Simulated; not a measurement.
# OsO2: the cost of one run

Computed with an electronic-structure code (DFT PBE+U (U_eff = 6 eV on Os d), plane waves, PAW, no spin–orbit coupling unless a run says so, unless a step's input says otherwise).

1 further run of the same task is left out (it didn't finish).

### 1 Starting point

Symmetry: P4_2/mnm, No. 136, tetragonal system. The conventional cell has a = 4.500 Å, b = 4.500 Å, c = 3.184 Å, α = 90.00°, β = 90.00°, γ = 90.00°. Os (site symmetry mmm) has 6 O at 1.96 to 2.01 Å as nearest neighbours. O (site symmetry m2m) is surrounded by 3 Os at 1.96 to 2.01 Å.

Structure file:

```
CELL_PARAMETERS angstrom
4.50030 0.00000 0.00000
0.00000 4.50030 0.00000
0.00000 0.00000 3.18390
ATOMIC_POSITIONS crystal
Os 0.00000 0.00000 0.00000
Os 0.50000 0.50000 0.50000
O 0.30810 0.30810 0.00000
O 0.19190 0.80810 0.50000
O 0.69190 0.69190 0.00000
O 0.80810 0.19190 0.50000
```

An earlier series on this cell reached its lowest free state from «antiferromagnetic site moments held at first, then free», perhaps among other starts.

### 2 Canted directions held, 90°

Input file input.yaml:

```yaml
crystal:
  lattice:
    - [4.50030066, 0.0, 0.0]
    - [0.0, 4.50030066, 0.0]
    - [0.0, 0.0, 3.18390046]
  atoms:
    - { symbol: Os, position: [0.0, 0.0, 0.0], spin: 4.0, spin_axis: [0.0, 0.0, 1.0] }
    - { symbol: Os, position: [0.5, 0.5, 0.5], spin: 4.0, spin_axis: [1.0, 0.0, 0.0] }
    - { symbol: O, position: [0.3081, 0.3081, 0.0] }
    - { symbol: O, position: [0.1919, 0.8081, 0.5] }
    - { symbol: O, position: [0.6919, 0.6919, 0.0] }
    - { symbol: O, position: [0.8081, 0.1919, 0.5] }
basis:
  ecutwfc: 420
  ecutrho_ratio: 4
kpoints:
  mp_grid: { grid: [4, 4, 6] }
hamiltonian:
  xc: pbe
  hubbard:
    sites:
      - { site: 0, l: d, u_eff: 6.0, starting_ns: [{ occupation_matrix: s0 }] }
      - { site: 1, l: d, u_eff: 6.0, starting_ns: [{ occupation_matrix: s1 }] }
    occupation_matrices:
      s0:
        spinor_matrix:
          - [[0.97, 0.0], [0.0, 0.0], [0.0, 0.0], [0.0, 0.0], [0.0, 0.0], [0.0, 0.0], [0.0, 0.0], [0.0, 0.0], [0.0, 0.0], [0.0, 0.0]]
          - [[0.0, 0.0], [0.495, 0.0], [0.475, 0.0], [0.0, 0.0], [0.0, 0.0], [0.0, 0.0], [0.0, 0.0], [0.0, 0.0], [0.0, 0.0], [0.0, 0.0]]
          - [[0.0, 0.0], [0.475, 0.0], [0.495, 0.0], [0.0, 0.0], [0.0, 0.0], [0.0, 0.0], [0.0, 0.0], [0.0, 0.0], [0.0, 0.0], [0.0, 0.0]]
          - [[0.0, 0.0], [0.0, 0.0], [0.0, 0.0], [0.97, 0.0], [0.0, 0.0], [0.0, 0.0], [0.0, 0.0], [0.0, 0.0], [0.0, 0.0], [0.0, 0.0]]
          - [[0.0, 0.0], [0.0, 0.0], [0.0, 0.0], [0.0, 0.0], [0.97, 0.0], [0.0, 0.0], [0.0, 0.0], [0.0, 0.0], [0.0, 0.0], [0.0, 0.0]]
          - [[0.0, 0.0], [0.0, 0.0], [0.0, 0.0], [0.0, 0.0], [0.0, 0.0], [0.02, 0.0], [0.0, 0.0], [0.0, 0.0], [0.0, 0.0], [0.0, 0.0]]
          - [[0.0, 0.0], [0.0, 0.0], [0.0, 0.0], [0.0, 0.0], [0.0, 0.0], [0.0, 0.0], [0.02, 0.0], [0.0, 0.0], [0.0, 0.0], [0.0, 0.0]]
          - [[0.0, 0.0], [0.0, 0.0], [0.0, 0.0], [0.0, 0.0], [0.0, 0.0], [0.0, 0.0], [0.0, 0.0], [0.02, 0.0], [0.0, 0.0], [0.0, 0.0]]
          - [[0.0, 0.0], [0.0, 0.0], [0.0, 0.0], [0.0, 0.0], [0.0, 0.0], [0.0, 0.0], [0.0, 0.0], [0.0, 0.0], [0.02, 0.0], [0.0, 0.0]]
          - [[0.0, 0.0], [0.0, 0.0], [0.0, 0.0], [0.0, 0.0], [0.0, 0.0], [0.0, 0.0], [0.0, 0.0], [0.0, 0.0], [0.0, 0.0], [0.02, 0.0]]
      s1:
        spinor_matrix:
          - [[0.495, 0.0], [0.0, 0.0], [0.0, 0.0], [0.0, 0.0], [0.0, 0.0], [0.475, 0.0], [0.0, 0.0], [0.0, 0.0], [0.0, 0.0], [0.0, 0.0]]
          - [[0.0, 0.0], [0.2575, 0.0], [-0.2375, 0.0], [0.0, 0.0], [0.0, 0.0], [0.0, 0.0], [0.2375, 0.0], [-0.2375, 0.0], [0.0, 0.0], [0.0, 0.0]]
          - [[0.0, 0.0], [-0.2375, 0.0], [0.2575, 0.0], [0.0, 0.0], [0.0, 0.0], [0.0, 0.0], [-0.2375, 0.0], [0.2375, 0.0], [0.0, 0.0], [0.0, 0.0]]
          - [[0.0, 0.0], [0.0, 0.0], [0.0, 0.0], [0.495, 0.0], [0.0, 0.0], [0.0, 0.0], [0.0, 0.0], [0.0, 0.0], [0.475, 0.0], [0.0, 0.0]]
          - [[0.0, 0.0], [0.0, 0.0], [0.0, 0.0], [0.0, 0.0], [0.495, 0.0], [0.0, 0.0], [0.0, 0.0], [0.0, 0.0], [0.0, 0.0], [0.475, 0.0]]
          - [[0.475, 0.0], [0.0, 0.0], [0.0, 0.0], [0.0, 0.0], [0.0, 0.0], [0.495, 0.0], [0.0, 0.0], [0.0, 0.0], [0.0, 0.0], [0.0, 0.0]]
          - [[0.0, 0.0], [0.2375, 0.0], [-0.2375, 0.0], [0.0, 0.0], [0.0, 0.0], [0.0, 0.0], [0.2575, 0.0], [-0.2375, 0.0], [0.0, 0.0], [0.0, 0.0]]
          - [[0.0, 0.0], [-0.2375, 0.0], [0.2375, 0.0], [0.0, 0.0], [0.0, 0.0], [0.0, 0.0], [-0.2375, 0.0], [0.2575, 0.0], [0.0, 0.0], [0.0, 0.0]]
          - [[0.0, 0.0], [0.0, 0.0], [0.0, 0.0], [0.475, 0.0], [0.0, 0.0], [0.0, 0.0], [0.0, 0.0], [0.0, 0.0], [0.495, 0.0], [0.0, 0.0]]
          - [[0.0, 0.0], [0.0, 0.0], [0.0, 0.0], [0.0, 0.0], [0.475, 0.0], [0.0, 0.0], [0.0, 0.0], [0.0, 0.0], [0.0, 0.0], [0.495, 0.0]]
    ns_hold: { iters: 8 }
scf:
  occupations: { method: gaussian, width: 0.05 }
  lower_state_search: "off"
  max_iter: 150
output:
  forces: true
  stress: true
  eigenvalues: true
  populations: true
  hubbard: { sites: [{ site: 0, l: d }, { site: 1, l: d }] }
  write_density: true
  write_potential: true
  elf: true
  volumetric_format: npy
magnetization:
  noncollinear: true
  spin_orbit: true
  spin_locking: { lock_directions: true }
```

The typed matrices put 0.97 on the chosen orbitals and 0.02 on the others, and are held for 8 cycles. The lock stays on to the end, so the result is a constrained state. This run includes spin–orbit coupling.

Launch:

```bash
$ dft run input.yaml --threads 4 --pin off --max-ram 6144MiB --backend cpu --events-out ev --progress --plain --runs-dir out
```

Q: Estimate wall time and peak memory on 4 threads of Arm Neoverse V1, shared host.

About 3.7 min, with a peak of 1 GiB.
